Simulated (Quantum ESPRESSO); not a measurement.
EuCl2, 3 atoms in the cell. It takes space group I4/mmm (No. 139, tetragonal). Conventional cell: a = 3.889 Å, b = 3.889 Å, c = 9.519 Å, α = 90.00°, β = 90.00°, γ = 90.00°. Eu (site symmetry 4/mmm) is surrounded by 10 Cl at 3.17 to 3.19 Å. Cl (site symmetry 4mm) is surrounded by 5 Cl at 3.14 to 3.19 Å and 5 Eu at 3.17 to 3.19 Å. The cell comes from a database or a generator and needn't be the stable form of this composition.

```yaml
Program: Quantum ESPRESSO 7.5
Task: single point
Functional: PBE
Potentials_or_basis: JTH 2.0 PBE
Cutoff: 680 eV
Density_cutoff: 4082 eV
k_mesh: 3 × 3 × 3
Occupations: gaussian, width 0.05 eV
Spin: collinear spin, ferromagnetic start
Starting_moments: "[7.0, 0.0, 0.0] μB"
Hubbard_terms: Eu f U = 5 eV
Hubbard_projectors: atomic
Double: 2
Magnetic_state_asked_for: free
Moments_locked: none
Start_of_the_occupations: atomic
Formal_shell_electrons: 1 f7
Mixing_beta: 0.3
SCF_threshold: 1.2e-07 Ry
Most_SCF_iterations: 100
Mixing_ndim: 12
```

Potentials or basis: JTH 2.0 PBE.

Command:

```sh
$ OMP_NUM_THREADS=1 pw.x -in pw.in > pw.out
$ OMP_NUM_THREADS=1 pp.x -in pp_density.in > pp_density.out
$ OMP_NUM_THREADS=1 pp.x -in pp_potential.in > pp_potential.out
$ OMP_NUM_THREADS=1 pp.x -in pp_spin.in > pp_spin.out
```

Hardware: 1 thread of Arm Neoverse V2, on a shared host.

**Question.** Estimate the wall time of this run.

**Answer.** It took 67 s on 1 thread of Arm Neoverse V2 (shared host), peak memory 0.48 GiB. Counts: scf iterations 11, k pools 1, bands 26, k points 6, g dense 42633.
